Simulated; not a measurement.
Put Si4Sn in R-3m (No. 166): Si on 6c, 6c, 6c and 6c; Sn on 6c. The guess for Si4Sn was proposed by analogy with related compounds.

Level of theory: DFT PBE, scalar-relativistic, plane waves, PAW. Cutoff 420 eV, Γ-centred mesh, Gaussian smearing, no spin polarisation.

Formation energies are uncorrected and refer to the elements' standard structures at the same level. The references include grey tin.

Question: Give the relaxed lattice parameters and positions.

Answer:

Space group R-3m:H (No. 166). a = 3.946 Å, b = 3.946 Å, c = 50.713 Å, α = 90.00°, β = 90.00°, γ = 120.00°
| atom | site | symmetry | x | y | z |
| --- | --- | --- | --- | --- | --- |
| Si | 6c | 3m | 0.3333 | 0.6667 | 0.6901 |
| Si | 6c | 3m | 0.6667 | 0.3333 | 0.7048 |
| Si | 6c | 3m | 0.6667 | 0.3333 | 0.7516 |
| Si | 6c | 3m | 0.0000 | 0.0000 | 0.7662 |
| Sn | 6c | 3m | 0.0000 | 0.0000 | 0.8178 |

Si on its first site is surrounded by 4 Si at 2.37–2.40 Å; around Si on its second site lie 4 Si at 2.37–2.40 Å; Si on its third site is surrounded by 4 Si at 2.37–2.39 Å; around Sn lie 1 Si at 2.62 Å and 3 Sn at 2.77 Å; 1 more site not described. Another local minimum with the same sites may exist.

Question: And its energy and gap?

Answer: The energy over the elements is +0.13 eV/atom and the gap on the 12×12×12 mesh of the 10-atom cell is 0 eV (a metal). The separate elements lie lower, so it is unstable against them.

The last run used Gaussian smearing of 0.10 eV. A structure relaxed within its symmetry needn't be a true minimum. Another cell of the same search, in I4_1/a, lies 57 meV/atom lower, so this cell isn't the stable form at this level.

Time and hardware: 3 of the runs behind this (PBE cell relaxation; inputs of 10 atoms) took 3.2 to 28 min of wall time each, on one thread of Intel Xeon at 2.5 GHz (Skylake/Cascade Lake). Launch command: `dft run input.yaml --threads 1 --pin off --max-ram 2560MiB --backend cpu --events-out ev --progress --plain --runs-dir out`. The hosts were shared, so the times are rough. The program was a development build.
